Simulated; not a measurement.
Input

```yaml
crystal:
  lattice:
    - [14.0, 0.0, 0.0]
    - [0.0, 14.4, 0.0]
    - [0.0, 0.0, 14.8]
  atoms:
    - { symbol: W, position: [0.5, 0.5, 0.5], spin: 6.0 }
  symmetry: { detect: false, time_reversal: true }
hamiltonian:
  xc: pbe
  pseudopotentials:
    kind: paw
    paw:
      W: "pseudopotentials/W.paw"
basis:
  ecutwfc: 420
  fft_grid_basis: typed
kpoints:
  mp_grid: { grid: [1, 1, 1], shift: [0, 0, 0] }
magnetization:
  spin_polarized: true
scf:
  occupations: { method: fermi_dirac, width: 0.01 }
```

Output

```
Warning: where an SCF of this run starts from atoms to list the orders of its open shells, W (site 0, from 0) starts with 4.00 μB on its 5d shell, in the place of the 6.00 μB that the deck gives it: its open shells can hold no more by Hund's first rule. To start from spheres of the given moment, type scf.initial_density.shell_occupations: []
Engine: dft, aarch64-unknown-linux-gnu
Pseudopotentials: kind: paw
Pseudopotential: W, paw, valence charge 14, recommended cutoff 420 eV (normal) 
Functional definition: PBE
  parameter kappa = 0.804
  parameter beta = 0.06672455060314922
  exchange = pbe_x(kappa = kappa, mu = beta*pi^2/3)
  correlation = pbe_c(beta = beta)
Crystal: 1 atoms, lattice volume = 2983.680 Å³
Basis set: ecut = 420 eV, 58327 PW (Γ)
Bands: 14, of which v1, the nominal top of the filled ones, is band 7 counted from 1 (6 counted from 0)
Symmetry: 1 space group operations
k-points: 1
Non-local potential: W, projectors of the file, l = 0: 3, l = 1: 2, l = 2: 2, l = 3: 1
PAW form: soft (Blöchl's): semilocal exchange-correlation on the pseudo side does not see the compensation charge
PAW one-centre angular grid: W, 590 points (default); XC on 64 Gauss nodes
Initial density: superposition of atomic densities (neutral atoms: chi_scale 0, normalization atom)
Starting moments: Σ|m| = 6 μB on 1 of 1 site
Initial wavefunctions: pseudopotential atomic-orbital guess
Functional: x = pbe(κ = 0.804, μ = 0.2195149727645171), c = pbe(β = 0.06672455060314922)
iter 1 solved again at ethr=2.97e-3 eV; its pass at ethr=3.10e-3 eV (dr2=4.15e-1 eV) is discarded
SCF iter   1: F=—  HF=-10375.663923 eV  |F-HF|=—  |Δ(HF+E_count)|=         —  Δρ=3.14e-3 (↑3.14e-3 ↓1.40e-3)  dr2=4.19e-1  dr2_m=1.13e-1  M=4.984 μB ∫|m|=4.989 μB  β_m=0.30  ethr=2.97e-3  ⟨swp⟩=1.0  Hψ=222  notcnv=0
Mixer restart at iter 1: flushing history
spin=Collinear: Resta preconditioning applied to the charge; magnetization (m = ρ↑ − ρ↓) channel mixes plain (no charge-response kernel on spin).
SCF iter   2: F=—  HF=-10375.819602 eV  |F-HF|=—  |Δ(HF+E_count)|=   1.56e-1  Δρ=2.30e-3 (↑2.30e-3 ↓1.28e-3)  dr2=1.55e-1  dr2_m=7.54e-2  M=5.240 μB ∫|m|=5.244 μB  β_m=0.57  ethr=2.97e-3  ⟨swp⟩=2.0  Hψ=42  notcnv=0
SCF iter   3: F=—  HF=-10376.289071 eV  |F-HF|=—  |Δ(HF+E_count)|=   4.69e-1  Δρ=1.22e-3 (↑1.22e-3 ↓8.45e-4)  dr2=3.53e-2  dr2_m=2.65e-2  M=6.000 μB ∫|m|=6.004 μB  β_m=0.79  ethr=1.11e-3  ⟨swp⟩=4.0  Hψ=75  notcnv=0
SCF iter   4: F=—  HF=-10375.965493 eV  |F-HF|=—  |Δ(HF+E_count)|=   3.24e-1  Δρ=2.76e-3 (↑2.76e-3 ↓1.07e-3)  dr2=3.30e-1  dr2_m=8.51e-2  M=6.000 μB ∫|m|=6.003 μB  β_m=0.68  ethr=2.52e-4  ⟨swp⟩=5.5  Hψ=118  notcnv=0  defer=3  recentre
SCF iter   5: F=—  HF=-10376.409950 eV  |F-HF|=—  |Δ(HF+E_count)|=   4.44e-1  Δρ=4.59e-4 (↑4.59e-4 ↓1.95e-4)  dr2=8.66e-3  dr2_m=2.56e-3  M=6.000 μB ∫|m|=6.004 μB  β_m=0.62  ethr=2.52e-4  ⟨swp⟩=4.0  Hψ=114  notcnv=0  defer=4
SCF iter   6: F=—  HF=-10376.427515 eV  |F-HF|=—  |Δ(HF+E_count)|=   1.76e-2  Δρ=3.39e-5 (↑3.39e-5 ↓2.80e-5)  dr2=6.29e-5  dr2_m=1.25e-5  M=6.000 μB ∫|m|=6.004 μB  β_m=0.81  ethr=6.18e-5  ⟨swp⟩=3.0  Hψ=58  notcnv=0  defer=4
SCF iter   7: F=—  HF=-10376.426294 eV  |F-HF|=—  |Δ(HF+E_count)|=   1.22e-3  Δρ=1.18e-4 (↑1.18e-4 ↓5.18e-5)  dr2=5.27e-4  dr2_m=1.70e-4  M=6.000 μB ∫|m|=6.004 μB  β_m=0.81  ethr=4.49e-7  ⟨swp⟩=4.5  Hψ=77  notcnv=0  defer=4
SCF iter   8: F=—  HF=-10376.429013 eV  |F-HF|=—  |Δ(HF+E_count)|=   2.72e-3  Δρ=2.60e-5 (↑2.60e-5 ↓8.80e-6)  dr2=3.00e-5  dr2_m=7.50e-6  M=6.000 μB ∫|m|=6.004 μB  β_m=0.90  ethr=4.49e-7  ⟨swp⟩=3.5  Hψ=68  notcnv=0  defer=4
SCF iter   9: F=—  HF=-10376.429072 eV  |F-HF|=—  |Δ(HF+E_count)|=   5.88e-5  Δρ=1.50e-5 (↑1.50e-5 ↓6.21e-6)  dr2=9.32e-6  dr2_m=2.65e-6  M=6.000 μB ∫|m|=6.004 μB  β_m=0.78  ethr=2.14e-7  ⟨swp⟩=2.5  Hψ=41  notcnv=0  defer=4
SCF iter  10: F=—  HF=-10376.429201 eV  |F-HF|=—  |Δ(HF+E_count)|=   1.29e-4  Δρ=1.13e-6 (↑1.13e-6 ↓3.30e-7)  dr2=8.52e-8  dr2_m=1.07e-8  M=6.000 μB ∫|m|=6.004 μB  β_m=0.66  ethr=6.65e-8  ⟨swp⟩=3.0  Hψ=50  notcnv=0  defer=4
iter 11 met the thresholds in force, and the SCF goes on: an eigenvalue changes by 24.62 meV, over its tolerance of 0.50 meV (output.eigenvalues, Limitations)
SCF iter  11: F=-10376.429203 eV  HF=-10376.429202 eV  |F-HF|=1.70e-7  |Δ(HF+E_count)|=   1.56e-6  Δρ=2.29e-7 (↑2.29e-7 ↓1.01e-7)  dr2=3.86e-9  dr2_m=4.41e-10  M=6.000 μB ∫|m|=6.004 μB  β_m=0.66  ethr=6.08e-10  ⟨swp⟩=1.0  Hψ=80  notcnv=0
iter 12 met the thresholds in force, and the SCF goes on: an eigenvalue changes by 11.36 meV, over its tolerance of 0.50 meV (output.eigenvalues, Limitations)
SCF iter  12: F=-10376.429203 eV  HF=-10376.429203 eV  |F-HF|=2.03e-8  |Δ(HF+E_count)|=   1.53e-7  Δρ=7.06e-8 (↑7.06e-8 ↓3.33e-8)  dr2=9.52e-11  dr2_m=6.08e-11  M=6.000 μB ∫|m|=6.004 μB  β_m=1.00  ethr=2.76e-11  ⟨swp⟩=1.0  Hψ=77  notcnv=0
Mixer restart at iter 12: flushing history
SCF iter  13: F=-10376.429203 eV  HF=-10376.429203 eV  |F-HF|=9.64e-11  |Δ(HF+E_count)|=   2.05e-8  Δρ=3.76e-8 (↑3.76e-8 ↓1.20e-8)  dr2=1.18e-10  dr2_m=5.70e-12  M=6.000 μB ∫|m|=6.004 μB  ethr=1.00e-12  ⟨swp⟩=1.0  Hψ=77  notcnv=0
SCF 1 converged in 13 iterations: F = -10376.429203 eV  dr2 = 1.18e-10
iteration 13: the least curvature of the free energy that was read at this close is 0.785 (0.903 in the run's own bands): not negative
SCF converged after 13 iterations
an eigenvalue changed by more than its tolerance at an iteration that met the thresholds in force, so the SCF went on 2 times, its first undamped step at iteration 12: the last check found none over its tolerance
Magnetization: 6.0000 μB (10.0000 up, 4.0000 down)
Absolute magnetization: 6.0037 μB (∫|ρ↑−ρ↓|, with the PAW one-centre terms)
Spin contamination: 0.0010 ħ² per cell (⟨S²⟩ above its minimum at these occupations)
Per-site moments (μB) at R_I (Å): [(5.999931620876674, 5.775)]
Free energy (F): -10376.429203 eV
Harris-Foulkes:  -10376.429203 eV  (|F-HF|=9.64e-11)
Internal energy: -10376.429203 eV  (E = F + TS)
E sigma→0 (E₀):  -10376.429203 eV
Fermi energy:    -3.161799 eV
--- Per-component energies (eV) ---
  E_band       = -419.573047
  E_kinetic    = 450.892063
  E_local      = -2943.045127  (includes V_loc(G=0)·N_el)
  E_nonlocal   = 8.531684
  E_hartree    = 1212.660423
  E_xc         = -262.383222
  E_vxc        = -232.864966  (∫ρ·V_xc dr)
  E_paw        = -8565.183264  (= ΣΔE_a)
  E_vpaw       = -128.406909  (= ΣTr[D̂ρ^β])
  E_aug_tail   = -0.000062  (compensation charges beyond the density's cutoff)
  E_ewald      = -277.901696
  E_smearing   = -0.000000  (= −TS)
  E_closure    = -0.000000  (closes the sum)
  Σ components = -10376.429203   (vs F -10376.429203, Δ=0.00e0)
--- Band table (eV) ---
  k-point 0 ↑: bands = ["-76.9064", "-41.5413", "-41.5413", "-41.5413", "-5.6352", "-3.9493", "-3.9493", "-3.9493", "-3.9493", "-3.9492", "-1.2722", "-1.2714", "-1.2701", "-0.1307"]
  k-point 0 ↓: bands = ["-75.1777", "-39.1612", "-39.1612", "-39.1612", "-2.3904", "-0.6291", "-0.6290", "-0.6287", "-0.6287", "-0.6286", "0.2047", "0.7393", "0.7714", "0.8060"]
```

Launched by

```sh
dft run input.yaml --threads 4 --pin off --max-ram 8192MiB --backend cpu --events-out ev --progress --plain --runs-dir out
```

On 4 threads of Arm Neoverse V2 (shared host) this took about 16 s of wall time and 61 s of CPU time, with 1.6 GiB at the peak.
